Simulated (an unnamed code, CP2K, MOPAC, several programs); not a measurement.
Energy against volume for Ba2CaTeO6, elpasolite, at fixed shape and fractional coordinates, computed by several methods (PBE and r2SCAN, where shown, with plane waves in the unnamed code); the cell shown is that of r2SCAN. With free coordinates or axes held, a curve is too stiff, and on another method's shape its minimum isn't the method's own volume. Space group Fm-3m (No. 225), cubic; conventional cell a = 8.409 Å, 14.87 Å³ an atom. Ba is surrounded by 12 O at 2.98 Å; Ca is surrounded by 6 O at 2.27 Å; Te is surrounded by 6 O at 1.93 Å; O is surrounded by 1 Te at 1.93 Å and 1 Ca at 2.27 Å and 4 Ba at 2.98 Å. (Calculated; spin-unpolarised; the phase may be known or hypothetical.) Energies count from each curve's lowest point; fits are third-order Birch-Murnaghan.

```yaml
crystal:
  lattice:
    - [0.00000, 4.20469, 4.20469]
    - [4.20469, 0.00000, 4.20469]
    - [4.20469, 4.20469, 0.00000]
  atoms:
    - { symbol: Ba, position: [0.25000, 0.25000, 0.25000] }
    - { symbol: Ba, position: [0.75000, 0.75000, 0.75000] }
    - { symbol: Ca, position: [0.00000, 0.00000, 0.00000] }
    - { symbol: Te, position: [0.50000, 0.50000, 0.50000] }
    - { symbol: O, position: [0.27051, 0.72949, 0.72949] }
    - { symbol: O, position: [0.27051, 0.72949, 0.27051] }
    - { symbol: O, position: [0.72949, 0.27051, 0.72949] }
    - { symbol: O, position: [0.72949, 0.27051, 0.27051] }
    - { symbol: O, position: [0.72949, 0.72949, 0.27051] }
    - { symbol: O, position: [0.27051, 0.27051, 0.72949] }
```

PM7 (MOPAC), on the shape of the cell shown, as a cluster of 40 atoms at the zone centre:
```tsv
V (Å³/atom)	E (meV/atom)
13.083	0.00
13.975	65.99
14.867	195.94
15.759	384.62
16.651	570.38
```
The lowest point is an end point, so the minimum isn't bracketed.

light PBE (260 eV, its own mesh), on the shape of the cell shown:
```csv
V (Å³/atom),E (meV/atom)
13.678,97.77
14.273,0.00
14.867,26.72
15.462,1.84
16.057,91.09
16.651,64.75
```
The points scatter about a smooth fit, as a low cutoff and a light mesh can make them, so no fit is quoted.

PBE/SZV (CP2K), on the shape of the cell shown:
```csv
V (Å³/atom),E (meV/atom)
13.083,760.33
13.975,458.12
14.867,244.83
15.759,96.28
16.651,0.00
```
The lowest point is an end point, so the minimum isn't bracketed.

Question: r2SCAN, on the shape of its own relaxed cell, gives
```tsv
V (Å³/atom)	E (meV/atom)
13.975	25.37
14.421	5.99
14.867	0.00
15.313	5.28
15.759	20.10
```
What equilibrium volume and bulk modulus follow?

Answer: V₀ = 14.87 Å³ an atom and B₀ = 135 GPa.

PBE, on the shape of its own relaxed cell:

| V (Å³/atom) | E (meV/atom) |
| --- | --- |
| 14.370 | 22.71 |
| 14.829 | 5.36 |
| 15.287 | 0.00 |
| 15.746 | 4.72 |
| 16.204 | 18.01 |

V₀ = 15.29 Å³ an atom and B₀ = 117 GPa.

Wall-clock times, where recorded: PBE single point in the unnamed code (11 runs, 10 atoms), 0.77 to 2.5 s each on 2 threads; r2SCAN single point in the unnamed code (5 runs, 10 atoms), 5.1 to 5.9 s each on 2 threads. They ran on Arm Neoverse V1. Each time covers all that its run computed. The hosts were shared with other jobs. The unnamed code was a development build.
